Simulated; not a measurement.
The cell was built from the fluorite type and relaxed in the same program, and has space group Fm-3m; it needn't be a known or the stable phase.

MgF₂: DFT, PBE, PAW with the program's default frozen-core files, scalar-relativistic.

```yaml
crystal:
  lattice:
    - [0.0, 2.4996461345, 2.4996461345]
    - [2.4996461345, 0.0, 2.4996461345]
    - [2.4996461345, 2.4996461345, 0.0]
  atoms:
    - { symbol: Mg, position: [0.0, 0.0, 0.0] }
    - { symbol: F, position: [0.25, 0.25, 0.25] }
    - { symbol: F, position: [0.75, 0.75, 0.75] }
kpoints:
  mp_grid: { grid: [14, 14, 14] }
  band_path:
    path:
      - [0.0, 0.0, 0.0]
      - [0.5, 0.0, 0.5]
      - [0.625, 0.25, 0.625]
      - [0.375, 0.375, 0.75]
      - [0.0, 0.0, 0.0]
      - [0.5, 0.5, 0.5]
      - [0.5, 0.25, 0.75]
      - [0.5, 0.0, 0.5]
    npoints: 8
scf:
  occupations: { method: fermi_dirac, width: 0.05 }
hamiltonian:
  xc: pbe
  pseudopotentials: { kind: paw }
output:
  forces: true
  stress: true
  eigenvalues: true
  efg: { contact_densities: true }
  populations: true
  bader: true
  dos: { projected: true, de: 0.2, e_range: [-14, 8] }
```

Output:

```
Engine: dft
Pseudopotentials: kind: paw
Pseudopotential: Mg, paw, valence charge 10, recommended cutoff 420 eV (normal)
Pseudopotential: F, paw, valence charge 7, recommended cutoff 420 eV (normal)
Functional definition: PBE
  parameter kappa = 0.804
  parameter beta = 0.06672455060314922
  exchange = pbe_x(kappa = kappa, mu = beta*pi^2/3)
  correlation = pbe_c(beta = beta)
Crystal: 3 atoms, lattice volume = 31.237 Å³
Basis set: ecut = 420 eV, 609 PW (Γ), exchange–correlation on 48×48×48 points (8 copies of the dense FFT grid, shifted against one another)
Bands: 16, of which v1, the nominal top of the filled ones, is band 12 counted from 1 (11 counted from 0)
Symmetry: 48 space group operations
Space group: Fm-3m (ITA 225), of the structure as read, at distance tolerance 3.1e-5 Å
k-points: 104 of 2744
Non-local potential: Mg, projectors of the file, l = 0: 3, l = 1: 2, l = 2: 1
Non-local potential: F, projectors of the file, l = 0: 2, l = 1: 2, l = 2: 1
PAW form: soft (Blöchl's): semilocal exchange-correlation on the pseudo side does not see the compensation charge
PAW one-centre angular grid: Mg, 110 points (default); XC on 64 Gauss nodes
PAW one-centre angular grid: F, 110 points (default); XC on 64 Gauss nodes
Initial density: superposition of atomic densities (neutral atoms: chi_scale 0, normalization atom), corrected by the library's trained network
Initial wavefunctions: pseudopotential atomic-orbital guess
Functional: x = pbe(κ = 0.804, μ = 0.2195149727645171), c = pbe(β = 0.06672455060314922)
SCF iter   1: F=—  HF=-3545.076086 eV  |F-HF|=—  |Δ(HF+E_count)|=         —  Δρ=9.28e-4  dr2=8.50e-5  ethr=1.77e-3  ⟨swp⟩=6.0  Hψ=8686  notcnv=0
preconditioner: auto → none  [insulator: Δε(μ)=6.177 eV  Ē_g=19.999 eV  σ=0.050 eV  W_gap=1.00  n_scr=14 (ndim 8)  ℏωp=26.6 eV  f_vac=0.089  D(μ)=0.00/eV (n_scr^D=0)  ε∞_Penn≈2.8]
SCF iter   2: F=—  HF=-3545.076538 eV  |F-HF|=—  |Δ(HF+E_count)|=   4.52e-4  Δρ=4.91e-4  dr2=2.66e-5  ethr=3.54e-7  ⟨swp⟩=2.6  Hψ=3886  notcnv=0
SCF iter   3: F=—  HF=-3545.076671 eV  |F-HF|=—  |Δ(HF+E_count)|=   1.33e-4  Δρ=2.61e-4  dr2=9.11e-6  ethr=1.11e-7  ⟨swp⟩=2.0  Hψ=2912  notcnv=0
SCF iter   4: F=—  HF=-3545.076669 eV  |F-HF|=—  |Δ(HF+E_count)|=   2.82e-6  Δρ=6.94e-5  dr2=5.22e-7  ethr=3.80e-8  ⟨swp⟩=2.0  Hψ=2808  notcnv=0
SCF iter   5: F=—  HF=-3545.076668 eV  |F-HF|=—  |Δ(HF+E_count)|=   4.78e-7  Δρ=4.15e-5  dr2=2.16e-7  ethr=2.17e-9  ⟨swp⟩=2.4  Hψ=2706  notcnv=0
SCF iter   6: F=-3545.076668 eV  HF=-3545.076668 eV  |F-HF|=3.12e-8  |Δ(HF+E_count)|=   1.42e-7  Δρ=1.22e-5  dr2=1.60e-8  ethr=4.17e-10  ⟨swp⟩=5.0  Hψ=7451  notcnv=0
SCF 1 converged in 6 iterations: F = -3545.076668 eV  dr2 = 1.60e-8
  greatest PAW one-centre occupation: 1.000 electrons in one spin orbital (limit 2), on the Mg atom at site 0 (counted from 0), in its partial waves of l = 0
NSCF: frozen V_eff on 57 k-points
SCF converged after 6 iterations
Free energy (F): -3545.076668 eV
Harris-Foulkes:  -3545.076668 eV  (|F-HF|=3.12e-8)
Internal energy: -3545.076668 eV  (E = F + TS)
E sigma→0 (E₀):  -3545.076668 eV
Fermi energy:    6.889997 eV
--- Per-component energies (eV) ---
  E_band       = -391.337458
  E_kinetic    = 493.282940
  E_local      = -2501.155430  (includes V_loc(G=0)·N_el)
  E_nonlocal   = 241.712653
  E_hartree    = 890.440001
  E_xc         = -190.324878
  E_vxc        = -244.237238  (∫ρ·V_xc dr)
  E_paw        = -694.467913  (= ΣΔE_a)
  E_vpaw       = -161.831086  (= ΣTr[D̂ρ^β])
  E_aug_tail   = 0.004191  (compensation charges beyond the density's cutoff)
  E_ewald      = -1784.568231
  E_smearing   = -0.000000  (= −TS)
  E_closure    = -0.000000  (closes the sum)
  Σ components = -3545.076668   (vs F -3545.076668, Δ=0.00e0)
--- Forces (eV/Å), atoms counted from 1 ---
  atom   1  Mg    -0.00000000     0.00000000     0.00000000
  atom   2  F      0.00000000     0.00000000     0.00000000
  atom   3  F      0.00000000    -0.00000000     0.00000000
  max |Σ_I F_I| component: 1.16e-18 eV/Å
--- Stress (GPa, compression-positive) ---
       -0.023897       0.000000      -0.000000
        0.000000      -0.023897       0.000000
       -0.000000      -0.000000      -0.023897
  P = ⅓ Tr σ = -0.0239 GPa (-0.239 kbar)
--- PAW observables at the nuclei: V_zz in 10²¹ V/m², potentials from the cell's mean, atoms counted from 1 ---
  atom   1  Mg V_zz =    +0.000000   η = 0.0000   by run symmetry: forbidden
            electrostatic potential = -1100.452436 V   contact ρ = 7794.641955 e/Å³
  atom   2  F  V_zz =    -0.000000   η = 0.0000   by run symmetry: forbidden
            electrostatic potential = -737.211988 V   contact ρ = 3126.345390 e/Å³
  atom   3  F  V_zz =    +0.000000   η = 0.0000   by run symmetry: forbidden
            electrostatic potential = -737.211988 V   contact ρ = 3126.345390 e/Å³
--- Band table (eV; the first three rows and the last of 104) ---
  k-point 0: bands = ["-68.2270", "-34.9769", "-34.9769", "-34.9769", "-17.5189", "-15.7467", "1.1384", "1.1384", "1.1384", "3.0661", "3.0661", "3.0661", "9.8824", "18.4698", "18.4698", "18.4698"]
  k-point 1: bands = ["-68.2269", "-34.9777", "-34.9770", "-34.9770", "-17.4937", "-15.7675", "1.1381", "1.1538", "1.1538", "2.9654", "3.0304", "3.0304", "10.0653", "18.2796", "18.5531", "18.5531"]
  k-point 2: bands = ["-68.2268", "-34.9799", "-34.9773", "-34.9773", "-17.4200", "-15.8290", "1.1368", "1.2005", "1.2005", "2.7004", "2.9273", "2.9273", "10.5716", "17.8252", "18.7966", "18.7966"]
  k-point 103: bands = ["-68.2260", "-34.9892", "-34.9865", "-34.9818", "-16.5934", "-16.4773", "-0.3049", "-0.0189", "1.4833", "2.1205", "3.4789", "3.5840", "15.7755", "16.2124", "17.3970", "18.3515"]
--- Löwdin populations: 3 sites ---
  site symbol       q [e]
     0     Mg      8.3612
     1      F      7.7664
     2      F      7.7664
  spilling = 0.004420 (of n_electrons = 24.000000)
--- Bader charges: 3 sites ---
  site symbol  charge [e]  shift [e]
     0     Mg      1.7909     0.0027
     1      F     -0.8955     0.0014
     2      F     -0.8955     0.0014
  estimated error of the sums over rays = 1.0e-4 e
```

populations.tsv:

```
# site	symbol	l	j	q
# orbitals = lowdin
# n_electrons = 24.000000
# spilling = 0.004420
0	Mg	0_2S	-	1.998625
0	Mg	0_3S	-	0.362686
0	Mg	1_2P	-	5.999889
1	F	0_2S	-	1.934539
1	F	1_2P	-	5.831819
2	F	0_2S	-	1.934539
2	F	1_2P	-	5.831819
```

bader_charges.tsv:

```
# site	symbol	x_ang	y_ang	z_ang	partial_charge_e	electrons	volume_ang3	relative_density_drop	shared_charge_e	partial_wave_shift_e
# quadrature_error_electrons = 1.0e-4
0	Mg	0.0000	0.0000	0.0000	1.79094	10.20906	4.96	-	1.79094	0.00275
1	F	1.2498	1.2498	1.2498	-0.89547	9.89547	13.14	-	-0.89547	0.00137
2	F	3.7495	3.7495	3.7495	-0.89547	9.89547	13.14	-	-0.89547	0.00137
```

Run time: the run behind this (3 atoms in its input) took 11 s of wall time on one thread (processor not recorded). The program was a development build.
